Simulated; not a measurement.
input.yaml

```yaml
crystal:
  lattice:
    - [12.0, 0.0, 0.0]
    - [0.0, 12.3, 0.0]
    - [0.0, 0.0, 12.6]
  atoms:
    - { symbol: I, position: [0.5, 0.5, 0.3916964475] }
    - { symbol: I, position: [0.5, 0.5, 0.6083035525] }
hamiltonian:
  xc: blyp
  pseudopotentials:
    kind: paw
    paw:
      I: "pseudopotentials/I.paw"
basis:
  ecutwfc: 420
  fft_grid_basis: typed
kpoints:
  mp_grid: { grid: [1, 1, 1], shift: [0, 0, 0] }
magnetization:
  spin_polarized: false
scf:
  occupations: { method: fermi_dirac, width: 0.01 }
output:
  write_density: true
  write_potential: true
  elf: true
  volumetric_format: npy
```

Terminal output

```
Engine: dft, x86_64-unknown-linux-gnu
Pseudopotentials: kind: paw
Pseudopotential: I, paw, valence charge 17, recommended cutoff 420 eV (normal) 
Functional definition: BLYP
  parameter beta = 0.0042
  parameter a = 0.04918
  parameter b = 0.132
  parameter c = 0.2533
  parameter d = 0.349
  exchange = b88_x(beta = beta)
  correlation = lyp_c(a = a, b = b, c = c, d = d)
Crystal: 2 atoms, lattice volume = 1859.760 Å³
Basis set: ecut = 420 eV, 36331 PW (Γ), exchange–correlation on 162×180×180 points (8 copies of the dense FFT grid, shifted against one another)
Bands: 21, of which v1, the nominal top of the filled ones, is band 17 counted from 1 (16 counted from 0)
Symmetry: 8 space group operations
Space group: Pmmm (ITA 47), of the structure as read, at distance tolerance 1.2e-4 Å
k-points: 1
Non-local potential: I, projectors of the file, l = 0: 2, l = 1: 2, l = 2: 2, l = 3: 2
PAW form: soft (Blöchl's): semilocal exchange-correlation on the pseudo side does not see the compensation charge
PAW frozen core: I, regenerated for the run's functional, and the local potential with it (the file was generated under x = pbe(κ = 0.804, μ = 0.2195149727645171), c = pbe(β = 0.06672455060314922))
PAW one-centre angular grid: I, 590 points (default); XC on 64 Gauss nodes
Initial density: superposition of atomic densities (neutral atoms: chi_scale 0, normalization atom), corrected by the library's trained network
Initial wavefunctions: pseudopotential atomic-orbital guess
Functional: x = b88, c = lyp
SCF iter   1: F=—  HF=-15061.338584 eV  |F-HF|=—  |Δ(HF+E_count)|=         —  Δρ=6.07e-4  dr2=1.12e-2  ethr=1.77e-3  ⟨swp⟩=8.0  Hψ=126  notcnv=0
SCF iter   2: F=—  HF=-15061.343508 eV  |F-HF|=—  |Δ(HF+E_count)|=   4.92e-3  Δρ=3.80e-4  dr2=1.92e-3  ethr=3.28e-5  ⟨swp⟩=10.0  Hψ=72  notcnv=0
SCF iter   3: F=—  HF=-15061.347133 eV  |F-HF|=—  |Δ(HF+E_count)|=   3.63e-3  Δρ=1.72e-4  dr2=2.45e-4  ethr=5.64e-6  ⟨swp⟩=9.0  Hψ=61  notcnv=0
SCF iter   4: F=—  HF=-15061.348727 eV  |F-HF|=—  |Δ(HF+E_count)|=   1.59e-3  Δρ=5.12e-5  dr2=3.99e-5  ethr=7.20e-7  ⟨swp⟩=9.0  Hψ=53  notcnv=0
SCF iter   5: F=—  HF=-15061.348983 eV  |F-HF|=—  |Δ(HF+E_count)|=   2.57e-4  Δρ=9.48e-6  dr2=3.43e-6  ethr=1.17e-7  ⟨swp⟩=6.0  Hψ=38  notcnv=0
SCF iter   6: F=-15061.348986 eV  HF=-15061.348985 eV  |F-HF|=7.37e-8  |Δ(HF+E_count)|=   2.24e-6  Δρ=7.72e-7  dr2=7.11e-9  ethr=2.94e-10  ⟨swp⟩=10.0  Hψ=157  notcnv=0
SCF 1 converged in 6 iterations: F = -15061.348986 eV  dr2 = 7.11e-9
WARN: The input density's exchange-correlation potential varies sharply where the density is thin. Do not read a vacuum level from v_tot or v_xc, or from such a field of the output density. On a cell that repeats whose density bears no net charge and no dipole along the vacuum's axis use v_es (v_loc + v_h of the components); under efield.dipole_correction with no amplitude use v_es + v_field, which holds any external_charges[].barrier, or the levels of the report's work_function block, which leave it out; under a non-zero efield.amplitude the vacuum is tilted and has no level; on a cell that repeats and bears such a dipole with no correction it is tilted too, and efield.dipole_correction with no amplitude gives each side of its ramp a level where efield: is served; in a cell that repeats whose density bears a net charge (total_charge, or a fill off its count) it is curved and has none; of a slab under crystal.periodic whose density bears no net charge use v_es, which has a level on each side, short of where the two are joined; of another it falls or rises all the way out and has none; of a slab beside external_charges read slab_vacuum_level instead, which it has where they leave it neutral. The grid or the basis barely resolves most such structure, and the values can differ between equally converged runs; as a rule a tighter scf.convergence.dr2_threshold does not remove it. Where the density itself ripples (under the LDA too) a higher basis.ecutwfc lessens it. The files hold the spikes' plane waves up to the density's cutoff. Files: v_tot and the like, and their columns of v_z.tsv (output.write_potential); v_xc and the like, and their columns of v_comp_z.tsv (output.write_potential_components); where files of the output density stand in their place, no point of their own thin density is over the threshold below, and this is of outcome.potential() and, of a run that writes arrays (npy), the arrays of these names. Measured: with its Gaussian average of σ = 0.25 Å subtracted twice, the exchange-correlation potential is over 0.1 eV at 8 of the grid points where the equally averaged density (valence and model cores) is under 1e-3 e/Å³, and 0.101 eV at the most among them, at an averaged density of 1.7e-5 e/Å³. See output.write_potential in the manual, Limitations
SCF converged after 6 iterations
Free energy (F): -15061.348986 eV
Harris-Foulkes:  -15061.348985 eV  (|F-HF|=7.37e-8)
Internal energy: -15061.348986 eV  (E = F + TS)
E sigma→0 (E₀):  -15061.348986 eV
Fermi energy:    -4.842378 eV
--- Per-component energies (eV) ---
  E_band       = -1129.796527
  E_kinetic    = 376.148518
  E_local      = -9693.845983  (includes V_loc(G=0)·N_el)
  E_nonlocal   = -186.381574
  E_hartree    = 4724.117870
  E_xc         = -250.452887
  E_vxc        = -248.919231  (∫ρ·V_xc dr)
  E_paw        = -9670.164800  (= ΣΔE_a)
  E_vpaw       = -825.034670  (= ΣTr[D̂ρ^β])
  E_aug_tail   = 0.000117  (compensation charges beyond the density's cutoff)
  E_ewald      = -360.779776
  E_core_change = 0.009530  (= ΣΔE_core)
  E_smearing   = -0.000000  (= −TS)
  E_closure    = -0.000000  (closes the sum)
  Σ components = -15061.348986   (vs F -15061.348986, Δ=0.00e0)
--- Band table (eV) ---
  k-point 0: bands = ["-49.9415", "-49.8453", "-49.7729", "-49.7729", "-49.7470", "-49.7470", "-49.3827", "-49.3827", "-49.3805", "-49.3805", "-18.0643", "-16.1284", "-8.8354", "-7.1016", "-7.1016", "-5.6570", "-5.6570", "-4.0347", "-0.2333", "0.7261", "0.7936"]
```

Cost: the run behind this (2 atoms in its input) took 2.8 s on 2 threads (processor not recorded). The program was a development build.
